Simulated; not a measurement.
Method: DFT PBE, scalar-relativistic, plane waves, PAW. Settings: cutoff 420 eV, Γ-centred meshes spaced at most about 0.3 Å⁻¹, and about 0.25 Å⁻¹ or finer for metals (2π included), Gaussian smearing. No spin polarisation.

Each guess is relaxed in cell and atoms at zero pressure, on a coarse mesh first where it starts far from rest and then on a converged one. The steps can't lower the symmetry of the start, but it can rise. Energies are static (0 K, no zero-point motion).

Two unrelaxed guesses for Li₂SiN₃:

A.

```yaml
crystal:
  lattice:
    - [4.56418, 0.00000, 0.00000]
    - [-2.28209, 3.95269, 0.00000]
    - [0.00000, 0.00000, 7.14827]
  atoms:
    - { symbol: Li, position: [0.66667, 0.33333, 0.93859] }
    - { symbol: Li, position: [0.33333, 0.66667, 0.06141] }
    - { symbol: Li, position: [0.33333, 0.66667, 0.43859] }
    - { symbol: Li, position: [0.66667, 0.33333, 0.56141] }
    - { symbol: Si, position: [0.00000, 0.00000, 0.00000] }
    - { symbol: Si, position: [0.00000, 0.00000, 0.50000] }
    - { symbol: N, position: [0.17174, 0.34348, 0.75000] }
    - { symbol: N, position: [0.65652, 0.82826, 0.75000] }
    - { symbol: N, position: [0.17174, 0.82826, 0.75000] }
    - { symbol: N, position: [0.82826, 0.65652, 0.25000] }
    - { symbol: N, position: [0.34348, 0.17174, 0.25000] }
    - { symbol: N, position: [0.82826, 0.17174, 0.25000] }
```

B.

```yaml
crystal:
  lattice:
    - [5.06492, 0.00000, 0.00000]
    - [-2.53246, 4.38635, 0.00000]
    - [0.00000, 0.00000, 2.87980]
  atoms:
    - { symbol: Li, position: [0.33333, 0.66667, 0.00000] }
    - { symbol: Li, position: [0.66667, 0.33333, 0.00000] }
    - { symbol: Si, position: [0.00000, 0.00000, 0.00000] }
    - { symbol: N, position: [0.50000, 0.00000, 0.50000] }
    - { symbol: N, position: [0.50000, 0.50000, 0.50000] }
    - { symbol: N, position: [0.00000, 0.50000, 0.50000] }
```

Question: Where do they end, and which end is lower?

Answer: A ends lower, by 1.18 eV/atom. A: P6_3/mmc at 10.7 Å³/atom → P6_3/mmc at 9.5 Å³/atom; B: P6/mmm at 10.7 Å³/atom → P6/mmm at 8.9 Å³/atom. The shortest distance is 1.86 Å (Si–N) in the end of A and 2.02 Å (Li–N) in the end of B. End of A. Conventional cell: a = 5.026 Å, c = 5.222 Å. Li is surrounded by 3 N at 2.00 Å; Si has 6 N at 1.86 Å; N is surrounded by 2 Si at 1.86 Å, 2 Li at 2.00 Å and 2 N at 2.30 Å. End of B. Conventional cell: a = 4.444 Å, c = 3.128 Å. Li is surrounded by 6 N at 2.02 Å, 3 Si at 2.57 Å and 3 Li at 2.57 Å; Si is surrounded by 6 Li at 2.57 Å and 12 N at 2.72 Å; around N lie 4 Li at 2.02 Å, 4 N at 2.22 Å and 4 Si at 2.72 Å.

Ends held by symmetry can be saddle points. Neither end is the lowest form computed: that has space group Cc (No. 9) and lies 0.47 eV/atom below the better end. Even the lowest of the cells shown lies +0.06 eV/atom against the elements. In P6/mmm an odd number of electrons in the primitive cell allows no gap without spin; a larger cell or a magnetic state could open one. Some types were kept out of the candidates beforehand, so the set may lack a known form.
